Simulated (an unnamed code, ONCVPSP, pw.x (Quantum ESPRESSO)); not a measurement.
From atom to crystal: ONCV potential for Re

```json
{
  "Element": "rhenium (Re)",
  "Generator": "ONCVPSP 4.0.1.1 (patched build)",
  "Type": "optimised norm-conserving Vanderbilt (ONCV)",
  "Functional": "PBEsol",
  "Relativity": "scalar-relativistic",
  "Frozen core": "[Kr] 4d10 4f14",
  "Valence charge": "15",
  "Reference configuration": "5s2 5p6 5d5 6s2",
  "Partial waves": "5s+6s: rc 1.60 bohr, ncon 4, nbas 8, qcut 6.8 1/bohr, 2 projectors; 5p: rc 1.90 bohr, ncon 3, nbas 8, qcut 6 1/bohr, 2 projectors, debl 2.1 Ha; 5d: rc 1.90 bohr, ncon 3, nbas 7, qcut 5.3 1/bohr, 2 projectors, debl 2.3 Ha",
  "Local potential": "polynomial inside 1.20 bohr (lpopt 5, dvloc0 3 Ha)",
  "Core correction": "Teter function, fcfact 4.75, rcfact 1.4"
}
```

Crystal test: bcc Re in pw.x 7.5, no spin, 15³ k-points, Fermi–Dirac smearing 0.01 Ry, cutoffs 80/320 Ry. The reference is all-electron LAPW (unnamed code) with the same functional, mesh and smearing; V0 and B0 come from Birch–Murnaghan fits to the pressures at five volumes. Errors are pseudo minus all-electron; Δ is the rms difference of the E(V) curves that follow from these fits, minima aligned, over ±6 % about the mean V0. Mesh and smearing are coarse, so the numbers serve the comparison and aren't converged zero-temperature values; the lattice is a test structure that the element need not adopt.

```tsv
V (Å³/atom)	P all-electron (GPa)	P pseudo (GPa)
13.944	22.77	16.50
14.311	11.06	5.37
14.678	0.85	-4.33
15.045	-8.06	-12.78
15.412	-15.82	-20.13
```

All-electron: a0 = 3.087 Å (V0 = 14.71 Å³/atom), B0 = 377.2 GPa.

Pseudopotential: mean pressure error (GPa): -5.23; a0 (Å): 3.073; a0 error (%): -0.46; B0 error (%): +1.0; Δ (meV/atom): 16.9.

Problem. At the middle volume, how do free energy and pressure move when the wave cutoff is lowered (ecutrho kept at four times it)?

Solution.

| cutoff (Ry) | shift of F (meV/atom) | shift of P (GPa) |
| --- | --- | --- |
| 36 | +158.7 | -9.79 |
| 48 | +9.1 | -0.33 |
| 64 | +3.5 | -0.20 |

The run at the middle volume (120 k-points, 8 iterations) took about 48 s on one core of a shared host (Neoverse-N1, 64 threads, 124 GiB, load 57).
